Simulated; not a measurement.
**Two states of NaYbSe2**

```xyz
8
Lattice="0.0000 6.8642 0.0000 3.9631 0.0000 0.0000 0.0000 -2.2881 6.6966" Properties=species:S:1:pos:R:3 pbc="T T T"
Yb    0.0000    0.0000    0.0000
Yb    1.9815    3.4321    0.0000
Se    0.0000    0.0000    5.1663
Se    1.9815    3.4321    5.1663
Se    1.9815    1.1440    1.5303
Se    0.0000    4.5762    1.5303
Na    1.9815   -1.1440    3.3483
Na    0.0000    2.2881    3.3483
```

Method: PBE, with U_eff = 6.31 eV on Yb f (all-electron-ortho-atomic projectors); PAW, plane waves to 420 eV, 3×5×3 Γ-centred mesh, fermi-dirac occupations (width 0.1 eV), atoms fixed.

State A: Yb1 down, Yb2 up (collinear spin). State B: no moments (collinear spin).

Q: Which state is lower, and how do they differ?

A: State A is lower by 50.4 meV an atom at zero smearing; in free energy at this smearing B lies +45.1 meV an atom from A.

| state | free energy (meV/atom) | largest moment in a small sphere (μB) | net moment (μB/cell) | gap on mesh (eV) | pressure (GPa) | largest force (eV/Å) |
| --- | --- | --- | --- | --- | --- | --- |
| A | 0.0 | 0.75 | 0.00 | metal | 7.0 | 0.54 |
| B | 45.1 | 0.00 | 0.00 | metal | 8.0 | 0.75 |

Origin: a known structure type with other elements, at an estimated volume, so it need not be a known compound. Caveats: the k mesh is coarse if the cell is a metal.

Time and hardware: of two timed runs behind this (inputs of 8 atoms), the shorter took 2.5 min of wall time and the longer 3.7 min, on one thread of Intel Xeon Platinum 8375C (Ice Lake). Launch command: `dft run input.yaml --threads 1 --pin off --max-ram 2560MiB --backend cpu --events-out ev --progress --plain --runs-dir out`. The hosts were shared with other jobs. The program was a development build.
